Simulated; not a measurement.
## Guessed and relaxed cells of NdSb2

A trial structure of NdSb2 was built thus: random cell by space group and Wyckoff sites (P4/mmm, No. 123). Its size is a rough estimate.

start.cif

```cif
data_structure
_symmetry_space_group_name_H-M 'P 1'
_symmetry_Int_Tables_number 1
_cell_length_a 4.8363
_cell_length_b 4.8363
_cell_length_c 4.0803
_cell_angle_alpha 90.000
_cell_angle_beta 90.000
_cell_angle_gamma 90.000
_cell_volume 95.44
loop_
_atom_site_label
_atom_site_type_symbol
_atom_site_fract_x
_atom_site_fract_y
_atom_site_fract_z
_atom_site_occupancy
Nd1 Nd 0.00000 0.00000 0.50000 1
Sb1 Sb 0.50000 0.00000 0.50000 1
Sb2 Sb 0.00000 0.50000 0.50000 1
```

Level of theory: DFT PBE, scalar-relativistic, plane waves, PAW, and for the lanthanide a 4f-in-core norm-conserving potential. Cutoff 660 eV, Gaussian smearing, Γ-centred meshes. Cell and atoms relax first on a coarse mesh and then on a finer one. In between, the cell is made exact in the group found at 0.06 Å. In metals the finer mesh still leaves noise of several meV/atom or more. The steps can't lower the symmetry of their start. No spin polarisation.

end.cif

```cif
data_structure
_symmetry_space_group_name_H-M 'P 1'
_symmetry_Int_Tables_number 1
_cell_length_a 6.2183
_cell_length_b 6.2183
_cell_length_c 3.1816
_cell_angle_alpha 90.000
_cell_angle_beta 90.000
_cell_angle_gamma 90.000
_cell_volume 123.03
loop_
_atom_site_label
_atom_site_type_symbol
_atom_site_fract_x
_atom_site_fract_y
_atom_site_fract_z
_atom_site_occupancy
Nd1 Nd 0.00000 0.00000 0.50000 1
Sb1 Sb 0.50000 0.00000 0.50000 1
Sb2 Sb 0.00000 0.50000 0.50000 1
```

The symmetry stays P4/mmm (No. 123). The volume per atom grows by 28.9 %, from 31.8 to 41.0 Å³. The shortest distance goes from 2.42 Å (Nd–Sb) to 3.11 Å (Nd–Sb). The ratio c/a of the conventional cell changes by a factor of 0.61. The energy falls by about 2.5 eV/atom (the start's value is from the coarse mesh).

```
Volume per atom                           : 41.01 Å³
Density                                   : 5.23 g/cm³
Formation energy                          : +0.15 eV/atom
Gap on the 8×8×16 mesh of the 3-atom cell : 0 eV (a metal)
```

Energies over the elements count from the elements' standard structures at the same level, with no fitted energy shifts. The separate elements lie lower, so it is unstable against them.

The last run used Gaussian smearing of 0.10 eV. Spin–orbit coupling, which can matter for Sb, is left out. Symmetry constrained the relaxation, so the result can be a saddle point. In all, the 4 runs took 7.8 min on 1 thread of Arm Neoverse V1, on a shared host. Another cell of NdSb2 relaxed alike, in P4/mmm, lies 0.82 eV/atom lower, so this cell isn't the stable form at this level.

The lanthanide is trivalent by construction, without f bands, f moments or other valences. The reference runs of the other elements, and any phases without the lanthanide, used 420 eV, which shifts energies against them by under 10 meV/atom. The lanthanide's reference is the lowest of its hcp, dhcp and fcc cells.
